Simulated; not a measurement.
**Sc2GaP3: competing structures**

Level of theory: DFT PBE, scalar-relativistic, plane waves, PAW. Settings: cutoff 420 eV, Γ-centred meshes spaced at most about 0.3 Å⁻¹, and about 0.25 Å⁻¹ or finer for metals (2π included), Gaussian smearing. No spin polarisation.

Energies over the elements count from the elements' standard structures at the same level, with no fitted energy shifts. The references include black phosphorus.

All energies are static (0 K, no zero-point motion). Larger cells and other orderings weren't all tried, so the list isn't exhaustive. The reference form of P is held partly by dispersion forces, which this level lacks.

Invented guesses were relaxed alike, and ends that match in structure were merged. ΔE counts from the first row. Coordination counts P atoms around Ga and Sc (those within 1.25 times the shortest such distance or 1.15 times the sum of covalent radii; a plus sign parts nearer from farther groups; the shortest distance is added where it is long for a bond). The ends were matched against large subsets of the Crystallography Open Database and the Materials Project, so a missing match doesn't prove that a structure is unreported.

```csv
#,reached from,type and space group,atoms,Å³/atom,coordination,ΔE (meV/atom),gap on mesh (eV),in databases
1,Zr2Sb3Pd type (P-4m2),P-4m2 (No. 115),6,17.5,"Sc 5+2, Ga 4+4",0,0.00,no match
2,Mg3HgAu2 type (P4/mmm),P4/mmm (No. 123),6,17.8,"Sc 4+4, Ga 8 from 3.1 Å",96,0.00,no match
3,TbCu2Ni3 type (P6/mmm),P6/mmm (No. 191),6,19.2,"Sc 6, Ga 12 from 3.5 Å",158,0.00,no match
4,Gd2CoNi3 type (P-6m2),P-6m2 (No. 187),6,17.5,"Sc 9, Ga 3",292,0.00,no match
5,random cell,P4/mmm (No. 123),6,21.2,"Sc 4, Ga 2+8 from 3.1 Å",608,0.00,no match
6,random cell,P6/mmm (No. 191),6,28.4,"Sc 6, Ga 12+12 from 4.9 Å",888,0.00,no match
```

The lowest: Space group P-4m2 (No. 115), tetragonal, a = 3.709 Å, c = 7.648 Å. Around Sc lie 5 P at 2.63–2.68 Å, 2 Ga at 3.04 Å and 2 P at 3.04 Å; Ga has 4 P at 2.62 Å, 4 Sc at 3.04 Å and 4 P at 3.16 Å; P on a site of symmetry 2mm is surrounded by 5 Sc at 2.63–2.68 Å, 2 Ga at 3.16 Å and 2 P at 3.16 Å; P on a site of symmetry -4m2 has 4 Ga at 2.62 Å, 4 Sc at 3.04 Å and 4 P at 3.16 Å. Its energy over the elements is −0.80 eV/atom. A negative formation energy is needed for stability but isn't enough: competing phases decide. An observed structure of this formula, if there is one, may be missing.

```cif
data_structure
_symmetry_space_group_name_H-M 'P-4m2'
_symmetry_Int_Tables_number 115
_cell_length_a 3.7088
_cell_length_b 3.7088
_cell_length_c 7.6475
_cell_angle_alpha 90.000
_cell_angle_beta 90.000
_cell_angle_gamma 90.000
_cell_volume 105.19
loop_
_atom_site_label
_atom_site_type_symbol
_atom_site_symmetry_multiplicity
_atom_site_Wyckoff_symbol
_atom_site_fract_x
_atom_site_fract_y
_atom_site_fract_z
_atom_site_occupancy
Sc1 Sc 2 g 0.50000 0.00000 0.68438 1
Ga1 Ga 1 b 0.50000 0.50000 0.00000 1
P1 P 2 g 0.50000 0.00000 0.33434 1
P2 P 1 a 0.00000 0.00000 0.00000 1
```

The second: Space group P4/mmm (No. 123), tetragonal, a = 3.515 Å, c = 8.654 Å. Sc is surrounded by 4 P at 2.68 Å, 1 Ga at 2.80 Å, 4 P at 2.92 Å, 1 Sc at 3.06 Å and 4 Sc at 3.52 Å; around Ga lie 2 Sc at 2.80 Å, 8 P at 3.07 Å and 4 Ga at 3.52 Å; P on a site of symmetry 4mm is surrounded by 1 P at 2.53 Å, 4 Sc at 2.68 Å and 4 Ga at 3.07 Å; P on a site of symmetry 4/mmm has 2 P at 2.53 Å and 8 Sc at 2.92 Å. Counting P atoms around Ga and Sc, the first has Sc 5+2, Ga 4+4 and the second has Sc 4+4, Ga 8 from 3.1 Å. Cells relaxed within their symmetry can be saddle points.

Space group P4/mmm (No. 123). a = 3.515 Å, b = 3.515 Å, c = 8.654 Å, α = 90.00°, β = 90.00°, γ = 90.00°
```
atom  site  symmetry       x       y       z
  Sc    2g       4mm  0.0000  0.0000  0.3231
  Ga    1a     4/mmm  0.0000  0.0000  0.0000
   P    2h       4mm  0.5000  0.5000  0.2080
   P    1d     4/mmm  0.5000  0.5000  0.5000
```

Some candidate types were left out of the draw beforehand, so a known form may be missing.
